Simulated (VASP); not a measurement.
# C3OH6 in VASP: a series of runs

One molecule, C3OH6, is run at these levels: PBE+D3(BJ), PBE, RPBE, RPBE+D3(BJ), optB86b-vdW; tasks: relaxation of the atoms, single point.

Everything below comes from runs of VASP 6.6.1. Logs are shortened: lines on timing, memory, paths and dates and some standing lists are left out, and cuts for length are marked.

**1. The molecule as given**

The cell holds a molecule in a box, 10 atoms: a = 14.736 Å, b = 15.236 Å, c = 15.736 Å, α = 90.00°, β = 90.00°, γ = 90.00°.

**2. Relaxation of the atoms, PBE+D3(BJ)**

INCAR

```
ALGO = Normal
EDIFF = 1E-6
EDIFFG = -0.03
ENCUT = 400
GGA = PE
IBRION = 2
ISIF = 2
ISMEAR = 0
ISYM = 0
IVDW = 12
LASPH = T
LCHARG = F
LREAL = F
LWAVE = F
NELM = 60
NSW = 120
PREC = Accurate
SIGMA = 0.01
```

KPOINTS

```
k-points
0
Gamma
  1 1 1
```

POSCAR

```
H6C3O
1.0
   14.7357819089      0.0000000000      0.0000000000
    0.0000000000     15.2357819089      0.0000000000
    0.0000000000      0.0000000000     15.7357819089
C O H
3 1 6
Selective dynamics
Direct
    0.4932542830      0.4430135704      0.5451024154  F F F
    0.5252946071      0.4981338758      0.4699788444  T T T
    0.4854983230      0.5887669288      0.4711834047  T T T
    0.5248391241      0.6549013553      0.4527986598  T T T
    0.5205085170      0.3768859614      0.5406609464  T T T
    0.4195606827      0.4389122461      0.5461893885  T T T
    0.5160000390      0.4718204528      0.6046321263  T T T
    0.5991702761      0.5026398204      0.4682025725  T T T
    0.5027426225      0.4675322373      0.4106780582  T T T
    0.4131315257      0.5902110338      0.4905735839  T T T
```

Potentials or basis: VASP PAW PBE potentials, release 64 (C, O, H).

The run is started by

```sh
> cat potpaw_PBE.64/C/POTCAR potpaw_PBE.64/O/POTCAR potpaw_PBE.64/H/POTCAR > POTCAR
> mpirun -np 4 vasp_gam > vasp.out
```

OUTCAR:

```text
EDIFF = 1E-6
   EDIFFG = -0.03
   ENCUT = 400
   GGA = PE
   IBRION = 2
   ISIF = 2
   ISMEAR = 0
   ISYM = 0
   IVDW = 12
   LASPH = T
   LREAL = F
   NELM = 60
   NSW = 120
   PREC = Accurate
 IVDW          = 12

 ion  position               nearest neighbor table
   1  0.493  0.443  0.545-   5 1.09   7 1.09   6 1.09   2 1.52
   2  0.525  0.498  0.470-   8 1.09   9 1.09   3 1.50   1 1.52
   3  0.485  0.589  0.471-  10 1.11   4 1.20   2 1.50
   4  0.525  0.655  0.453-   3 1.20
   5  0.521  0.377  0.541-   1 1.09
   6  0.420  0.439  0.546-   1 1.09
   7  0.516  0.472  0.605-   1 1.09
   8  0.599  0.503  0.468-   2 1.09
   9  0.503  0.468  0.411-   2 1.09
  10  0.413  0.590  0.491-   3 1.11

IMPORTANT INFORMATION: All symmetrisations will be switched off!
NOSYMM: (Re-)initialisation of all symmetry stuff for point group C_1.

----------------------------------------------------------------------------------------

                                     Primitive cell

  volume of cell :    3532.8586

  direct lattice vectors                    reciprocal lattice vectors
    14.735781909  0.000000000  0.000000000     0.067862025  0.000000000  0.000000000
     0.000000000 15.235781909  0.000000000     0.000000000  0.065634964  0.000000000
     0.000000000  0.000000000 15.735781909     0.000000000  0.000000000  0.063549432

  length of vectors
    14.735781909 15.235781909 15.735781909     0.067862025  0.065634964  0.063549432

  position of ions in fractional coordinates (direct lattice)
     0.493254283  0.443013570  0.545102415
     0.525294607  0.498133876  0.469978844
     0.485498323  0.588766929  0.471183405
     0.524839124  0.654901355  0.452798660
     0.520508517  0.376885961  0.540660946
     0.419560683  0.438912246  0.546189388
     0.516000039  0.471820453  0.604632126
     0.599170276  0.502639820  0.468202572
     0.502742623  0.467532237  0.410678058
     0.413131526  0.590211034  0.490573584

  ion indices of the primitive-cell ions
   primitive index   ion index
                 1           1
                 2           2
                 3           3
                 4           4
                 5           5
                 6           6
                 7           7
                 8           8
                 9           9
                10          10

----------------------------------------------------------------------------------------

 KPOINTS: k-points

Automatic generation of k-mesh.
 Grid dimensions read from file:
 generate k-points for:    1    1    1

 Generating k-lattice:

  Cartesian coordinates                     Fractional coordinates (reciprocal lattice)
     0.067862025  0.000000000  0.000000000     1.000000000  0.000000000  0.000000000
     0.000000000  0.065634964  0.000000000     0.000000000  1.000000000  0.000000000
     0.000000000  0.000000000  0.063549432     0.000000000  0.000000000  1.000000000

  Length of vectors
     0.067862025  0.065634964  0.063549432

  Shift w.r.t. Gamma in fractional coordinates (k-lattice)
     0.000000000  0.000000000  0.000000000

 Subroutine IBZKPT returns following result:
 ===========================================

 Found      1 irreducible k-points:

 Following reciprocal coordinates:
            Coordinates               Weight
  0.000000  0.000000  0.000000      1.000000
   k-points           NKPTS =      1   k-points in BZ     NKDIM =      1   number of bands    NBANDS=     20
   number of dos      NEDOS =    301   number of ions     NIONS =     10
   total plane-waves  NPLWV = ******
   dimension x,y,z NGX =    96 NGY =  100 NGZ =  108
   dimension x,y,z NGXF=   192 NGYF=  200 NGZF=  216
   ions per type =               3   1   6
   NGX,Y,Z   is equivalent  to a cutoff of  10.83, 10.91, 11.41 a.u.
   NGXF,Y,Z  is equivalent  to a cutoff of  21.66, 21.82, 22.82 a.u.
 SYSTEM =  unknown system
   PREC   = accura    normal or accurate (medium, high low for compatibility)
   ISTART =      0    job   : 0-new  1-cont  2-samecut
   ICHARG =      2    charge: 1-file 2-atom 10-const
   ISPIN  =      1    spin polarized calculation?
   LNONCOLLINEAR =      F non collinear calculations
   LSORBIT =      F    spin-orbit coupling
   LASPH  =      T    aspherical Exc in radial PAW
   ENCUT  =  400.0 eV  29.40 Ry    5.42 a.u.  24.03 24.85 25.66*2*pi/ulx,y,z
   NELM   =     60;   NELMIN=  2; NELMDL= -5     # of ELM steps
   EDIFF  = 0.1E-05   stopping-criterion for ELM
   LREAL  =      F    real-space projection
   EDIFFG = -.3E-01   stopping-criterion for IOM
   NSW    =    120    number of steps for IOM
   IBRION =      2    ionic relax: 0-MD 1-quasi-New 2-CG
   NFREE  =      1    steps in history (QN), initial steepest desc. (CG)
   ISIF   =      2    stress and relaxation
   ISYM   =      0    0-nonsym 1-usesym 2-fastsym
   POTIM  = 0.5000    time-step for ionic-motion
   TEBEG  =    0.0;   TEEND  =   0.0 temperature during run
   PSTRESS=    0.0 pullay stress
   NELECT =      24.0000    total number of electrons
   NUPDOWN=      -1.0000    fix difference up-down
   EMIN   =  10.00;   EMAX   =-10.00  energy-range for DOS
   EFERMI =   0.00;   METHOD = LEGACY
   ISMEAR =     0;   SIGMA  =   0.01  broadening in eV -4-tet -1-fermi 0-gaus
   EFERMI_NEDOS =   21; number of points for ismear=-14 and -15
   IALGO  =     38    algorithm
   IMIX   =      4    mixing-type and parameters
     AMIX     =   0.40;   BMIX     =  1.00
     AMIX_MAG =   1.60;   BMIX_MAG =  1.00
  volume/ion in A,a.u.               =     353.29      2384.09
  Fermi-wavevector in a.u.,A,eV,Ry     =   0.310053  0.585916  1.307970  0.096133
  Thomas-Fermi vector in A             =   1.187332
   LORBIT       =      0    0 simple, 1 ext, 2 COOP (PROOUT), +10 PAW based schemes
   GGA     = PE    functional components
   LHFCALC =     F    Hartree Fock is set to
   AEXX    =    0.0000 exact exchange contribution
   IVDW    =    12    specifies the selected vdW correction
   LEPSILON=     F    determine dielectric tensor
   LRPA    =     F    only Hartree local field effects (RPA)
 conjugate gradient relaxation of ions
 non-spin polarized calculation
 Gauss-broadening in eV      SIGMA  =   0.01
  energy-cutoff  :      400.00
  volume of cell :     3532.86
 maximum number of plane-waves:     32086
   NGX = 49   NGY = 49   NGZ = 51

--------------------------------------- Ionic step        1  -------------------------------------------

 number of electron      24.0000004 magnetization

 Free energy of the ion-electron system (eV)
  ---------------------------------------------------
  ext. energy  EPLUGINS =         0.00000000
  ---------------------------------------------------
  free energy    TOTEN  =       -55.59191158 eV

  energy without entropy =      -55.59191158  energy(sigma->0) =      -55.59191158

------------------------ aborting loop because EDIFF is reached ----------------------------------------

 Edisp (eV)   -0.16228

 E8    (eV) :    -0.0451

  FORCE on cell =-STRESS in cart. coord.  units (eV):
  Direction    XX          YY          ZZ          XY          YZ          ZX
  --------------------------------------------------------------------------------------
  -------------------------------------------------------------------------------------
  Total       0.51297     1.19501    -0.30710     0.92150    -0.40575    -0.40335
  in kB       0.23263     0.54195    -0.13927     0.41791    -0.18401    -0.18292
  external pressure =        0.21 kB  Pullay stress =        0.00 kB
[... 121 lines left out ...]
  FREE ENERGIE OF THE ION-ELECTRON SYSTEM (eV)
  ---------------------------------------------------
  free  energy   TOTEN  =       -55.7774128709 eV

  energy  without entropy=      -55.7774128709  energy(sigma->0) =      -55.77741287

[... ionic steps 4 to 28 ...]

--------------------------------------- Ionic step       29  -------------------------------------------

 number of electron      24.0000000 magnetization

------------------------ aborting loop because EDIFF is reached ----------------------------------------

 Edisp (eV)   -0.16114

 E8    (eV) :    -0.0448
[... 85 lines left out ...]
  energy  without entropy=      -55.7943628424  energy(sigma->0) =      -55.79436284

--------------------------------------- Ionic step       31  -------------------------------------------

 number of electron      23.9999999 magnetization

 Free energy of the ion-electron system (eV)
  ---------------------------------------------------
  ext. energy  EPLUGINS =         0.00000000
  ---------------------------------------------------
  free energy    TOTEN  =       -55.63336407 eV

  energy without entropy =      -55.63336407  energy(sigma->0) =      -55.63336407

 E-fermi :  -5.6629     XC(G=0):  -0.4066

 val. band max:       -5.7680955663   @ k =   0.0000   0.0000   0.0000
 cond. band min:      -2.0258454768   @ k =   0.0000   0.0000   0.0000
 fundamental gap:      3.7422500894
 Fermi energy:        -5.6628629008

 k-point     1 :       0.0000    0.0000    0.0000
  band No.  band energies     occupation
      1     -26.1178      2.00000
      2     -19.6042      2.00000
      3     -16.2692      2.00000
      4     -14.1069      2.00000
      5     -11.6807      2.00000
      6     -10.9487      2.00000
[... 12 lines left out ...]
     19       0.5777      0.00000
     20       0.6236      0.00000
[... 39 lines left out ...]
  FREE ENERGIE OF THE ION-ELECTRON SYSTEM (eV)
  ---------------------------------------------------
  free  energy   TOTEN  =       -55.7944839682 eV

  energy  without entropy=      -55.7944839682  energy(sigma->0) =      -55.79448397

 reached required accuracy - stopping structural energy minimisation
```

Run time: 6.5 min. Hardware: 4 MPI ranks of Intel Xeon 6975P-C (Granite Rapids), shared host; peak memory 0.65 GiB.

Results:

```
Free energy                     : -55.7945 eV
Energy gained by relaxing       : 4.0 meV/atom
Ionic steps                     : 31
Gap between the frontier levels : 3.74 eV
Dispersion energy per atom      : -0.016 eV
```

The path:
```csv
step,energy change (eV),largest force (eV/Å),pressure (GPa)
1,0.0000,1.8298,0.02
2,0.5123,7.1758,-0.18
3,-0.0232,0.5658,-0.02
4,-0.0233,0.5095,-0.02
5,-0.0282,0.6275,-0.07
6,-0.0333,0.2849,-0.05
7,-0.0353,0.2447,-0.06
8,-0.0357,0.1683,-0.06
9,-0.0371,0.2037,-0.06
10,-0.0371,0.2276,-0.06
11,-0.0378,0.1121,-0.06
12,-0.0379,0.1179,-0.06
13,-0.0383,0.0841,-0.06
14,-0.0386,0.0891,-0.06
15,-0.0386,0.1173,-0.06
16,-0.0389,0.0880,-0.06
17,-0.0389,0.0930,-0.06
18,-0.0391,0.0946,-0.06
19,-0.0392,0.0961,-0.06
20,-0.0392,0.1008,-0.06
21,-0.0392,0.0982,-0.06
22,-0.0393,0.0955,-0.06
23,-0.0393,0.0955,-0.06
24,-0.0394,0.0844,-0.06
25,-0.0396,0.0516,-0.06
26,-0.0398,0.0575,-0.06
27,-0.0399,0.0447,-0.06
28,-0.0400,0.0742,-0.06
29,-0.0402,0.0475,-0.06
30,-0.0402,0.0792,-0.07
31,-0.0403,0.0487,-0.06
```

Final structure:
```
C O H
1.0
    14.73578    0.00000    0.00000
     0.00000   15.23578    0.00000
     0.00000    0.00000   15.73578
C O H
3 1 6
Direct
  0.49325 0.44301 0.54510
  0.52528 0.49852 0.46968
  0.48505 0.58942 0.47028
  0.52626 0.65659 0.45325
  0.51971 0.37576 0.54100
  0.41869 0.43911 0.54666
  0.51598 0.47143 0.60571
  0.59956 0.50450 0.46627
  0.50263 0.46757 0.40971
  0.41127 0.59242 0.48820
```

Levels at points of the mesh, in eV from the valence-band top:
```
           k point  band 10  band 11  band 12  band 13  band 14  band 15
(0.00, 0.00, 0.00)    -3.20    -2.71     0.00     3.74     5.27     5.81
```

Caveat: the cutoff is under 1.25 times the usual one of these potentials, so pressure, stress and relaxed cells hold a basis-set (Pulay) error; the standard files for N, O and F lose accuracy on very short bonds.

**3. Single point, PBE**

INCAR

```
ALGO = Normal
EDIFF = 1E-6
ENCUT = 400
GGA = PE
ISIF = 2
ISMEAR = 0
ISYM = 0
LASPH = T
LCHARG = F
LREAL = F
LWAVE = F
NBANDS = 23
NELM = 60
PREC = Accurate
SIGMA = 0.01
```

KPOINTS is that of step 2.

POSCAR

```
H6C3O                                   
1.0
   14.7357819089      0.0000000000      0.0000000000
    0.0000000000     15.2357819089      0.0000000000
    0.0000000000      0.0000000000     15.7357819089
  C               O               H             
     3     1     6
Selective dynamics
Direct
     0.4932542829999988    0.4430135703999980    0.5451024154000024   F   F   F
     0.5252811783767233    0.4985238678584956    0.4696751405351109   T   T   T
     0.4850533606665612    0.5894220648381328    0.4702754903145103   T   T   T
     0.5262590614278678    0.6565918025601067    0.4532528421004972   T   T   T
     0.5197136958062734    0.3757640570987338    0.5410031287147937   T   T   T
     0.4186910626779892    0.4391108273289845    0.5466580382994126   T   T   T
     0.5159849120055587    0.4714283265174108    0.6057106980980117   T   T   T
     0.5995556512374510    0.5044974343340612    0.4662691730088051   T   T   T
     0.5026318578732494    0.4675719784195256    0.4097133657935995   T   T   T
     0.4112689210347137    0.5924187738328359    0.4881985787743499   T   T   T
```

Potentials or basis: VASP PAW PBE potentials, release 64 (C, O, H).

The run is started by

```sh
> cat potpaw_PBE.64/C/POTCAR potpaw_PBE.64/O/POTCAR potpaw_PBE.64/H/POTCAR > POTCAR
> mpirun -np 4 vasp_gam > vasp.out
```

It took 45 s on 4 MPI ranks of Intel Xeon 6975P-C (Granite Rapids), shared host; peak memory 0.63 GiB.

The run converged. Its results:

```
Free energy                     : -55.6334 eV
Largest force                   : 0.041 eV/Å
Gap between the frontier levels : 3.74 eV
```

Forces on the atoms (eV/Å):
```
C   -0.008  0.035 -0.021
C    0.007  0.007  0.011
C    0.020  0.021  0.002
O   -0.014  0.010  0.007
H    0.001  0.002 -0.002
H    0.000 -0.021  0.026
H    0.009 -0.017  0.005
H    0.004 -0.025  0.006
H   -0.007 -0.013 -0.012
H   -0.011  0.001 -0.023
```

Levels at points of the mesh, in eV from the valence-band top:
```tsv
k point	band 8	band 9	band 10	band 11	band 12	band 13	band 14	band 15	band 16	band 17
(0.00, 0.00, 0.00)	-4.03	-3.50	-3.20	-2.71	0.00	3.74	5.27	5.81	5.89	5.99
```

Caveat: the cutoff is under 1.25 times the usual one of these potentials, so pressure, stress and relaxed cells hold a basis-set (Pulay) error; the standard files for N, O and F lose accuracy on very short bonds.

**4. Single point, RPBE**

Changes to INCAR since step 3:

```diff
@@ -3,3 +3,3 @@
 ENCUT = 400
-GGA = PE
+GGA = RP
 ISIF = 2
```

KPOINTS is that of step 3.

POSCAR is that of step 3.

The run is started by

```sh
> cat potpaw_PBE.64/C/POTCAR potpaw_PBE.64/O/POTCAR potpaw_PBE.64/H/POTCAR > POTCAR
> mpirun -np 4 vasp_gam > vasp.out
```

It took 42 s on 4 MPI ranks of Intel Xeon 6975P-C (Granite Rapids), shared host; peak memory 0.64 GiB.

The run converged. Its results:

| Quantity | Value |
| --- | --- |
| Free energy | -54.8179 eV |
| Largest force | 0.386 eV/Å |
| Gap between the frontier levels | 3.79 eV |

Forces on the atoms (eV/Å):
```
C   -0.055 -0.088  0.117
C    0.127 -0.088 -0.121
C   -0.209 -0.025  0.056
O    0.157  0.344 -0.073
H    0.016 -0.041  0.001
H   -0.034 -0.034  0.035
H    0.021 -0.007  0.048
H    0.037 -0.037  0.006
H   -0.013 -0.035 -0.046
H   -0.047  0.012 -0.023
```

Levels at points of the mesh, in eV from the valence-band top:
```tsv
k point	band 10	band 11	band 12	band 13	band 14	band 15
(0.00, 0.00, 0.00)	-3.20	-2.73	0.00	3.79	5.16	5.68
```

Caveat: the cutoff is under 1.25 times the usual one of these potentials, so pressure, stress and relaxed cells hold a basis-set (Pulay) error; the standard files for N, O and F lose accuracy on very short bonds; the PAW data sets were made with another functional, which shifts forces and pressure a little.

**5. Single point, RPBE+D3(BJ)**

Changes to INCAR since step 4:

```diff
@@ -7,2 +7,3 @@
 ISYM = 0
+IVDW = 12
 LASPH = T
```

KPOINTS is that of step 4.

POSCAR is that of step 4.

The run is started by

```sh
> cat potpaw_PBE.64/C/POTCAR potpaw_PBE.64/O/POTCAR potpaw_PBE.64/H/POTCAR > POTCAR
> mpirun -np 4 vasp_gam > vasp.out
```

Wall time 44 s (4 MPI ranks of Intel Xeon 6975P-C (Granite Rapids), shared host); peak memory 0.6 GiB.

Results (log left out):

* Free energy: -55.6066 eV
* Largest force: 0.311 eV/Å
* Gap between the frontier levels: 3.79 eV
* Dispersion energy per atom: -0.079 eV

Forces in eV/Å, atoms in the order of the input:
```
C   -0.048 -0.011  0.056
C    0.096 -0.063 -0.083
C   -0.187 -0.130  0.091
O    0.149  0.267 -0.060
H    0.015 -0.005 -0.017
H   -0.003 -0.002  0.008
H    0.018  0.009  0.000
H   -0.011 -0.028  0.024
H   -0.019 -0.013  0.001
H   -0.010 -0.025 -0.020
```

Levels at points of the mesh, in eV from the valence-band top:
| k point | band 8 | band 9 | band 10 | band 11 | band 12 | band 13 | band 14 | band 15 | band 16 | band 17 |
| --- | --- | --- | --- | --- | --- | --- | --- | --- | --- | --- |
| (0.00, 0.00, 0.00) | -4.02 | -3.51 | -3.20 | -2.73 | 0.00 | 3.79 | 5.16 | 5.68 | 5.77 | 5.92 |

Caveat: the cutoff is under 1.25 times the usual one of these potentials, so pressure, stress and relaxed cells hold a basis-set (Pulay) error; the standard files for N, O and F lose accuracy on very short bonds; the PAW data sets were made with another functional, which shifts forces and pressure a little.

**6. Single point, optB86b-vdW**

INCAR

```
AGGAC = 0.0
ALGO = Normal
EDIFF = 1E-6
ENCUT = 400
GGA = MK
ISIF = 2
ISMEAR = 0
ISYM = 0
LASPH = T
LCHARG = F
LREAL = F
LUSE_VDW = T
LWAVE = F
NBANDS = 23
NELM = 60
PARAM1 = 0.1234
PARAM2 = 1.0
PREC = Accurate
SIGMA = 0.01
```

KPOINTS is that of step 5.

POSCAR is that of step 5.

Potentials or basis: VASP PAW PBE potentials, release 64 (C, O, H).

The run is started by

```sh
> cat potpaw_PBE.64/C/POTCAR potpaw_PBE.64/O/POTCAR potpaw_PBE.64/H/POTCAR > POTCAR
> mpirun -np 4 vasp_gam > vasp.out
```

Run time: 9.8 min. Hardware: 4 MPI ranks of Intel Xeon 6975P-C (Granite Rapids), shared host; peak memory 1.8 GiB.

The run converged. Its results:

| Item | Value |
| --- | --- |
| Free energy | -49.5488 eV |
| Largest force | 0.086 eV/Å |
| Gap between the frontier levels | 3.76 eV |

Forces on the atoms (eV/Å):
```
C   -0.003  0.067 -0.053
C   -0.007  0.035  0.038
C    0.062  0.048  0.006
O   -0.027 -0.057  0.021
H    0.026 -0.041 -0.014
H   -0.051 -0.016  0.017
H    0.031  0.018  0.047
H    0.061 -0.020  0.014
H   -0.034 -0.041 -0.062
H   -0.057  0.006 -0.013
```

Levels at points of the mesh, in eV from the valence-band top:
| k point | band 9 | band 10 | band 11 | band 12 | band 13 | band 14 | band 15 | band 16 |
| --- | --- | --- | --- | --- | --- | --- | --- | --- |
| (0.00, 0.00, 0.00) | -3.48 | -3.17 | -2.70 | 0.00 | 3.76 | 5.05 | 5.58 | 5.65 |

Caveat: the cutoff is under 1.25 times the usual one of these potentials, so pressure, stress and relaxed cells hold a basis-set (Pulay) error; the standard files for N, O and F lose accuracy on very short bonds; the PAW data sets were made with another functional, which shifts forces and pressure a little.

**7. Overview**

```csv
task,level,cell,atoms held fixed (from 0),gap on the mesh (eV),largest force (eV/Å)
relaxation of the atoms,PBE+D3(BJ),atoms relaxed,[0],3.74,-
single point,PBE,as given,-,3.74,0.04
single point,RPBE,as given,-,3.79,0.39
single point,RPBE+D3(BJ),as given,-,3.79,0.31
single point,optB86b-vdW,as given,-,3.76,0.09
```

Alike in all rows: potentials or basis VASP PAW PBE potentials, release 64 (C, O, H); no spin polarisation; k mesh 1 × 1 × 1; cutoff (eV) 400; smearing gaussian 0.01 eV.

On the cell as given the gap runs from 3.74 eV (PBE) to 3.79 eV (RPBE).

Caveats: the cutoff is under 1.25 times the usual one of these potentials, so pressure, stress and relaxed cells hold a basis-set (Pulay) error; the standard files for N, O and F lose accuracy on very short bonds; the PAW data sets were made with another functional, which shifts forces and pressure a little (some runs).

Absolute energies hang on the potentials; compare differences alone.
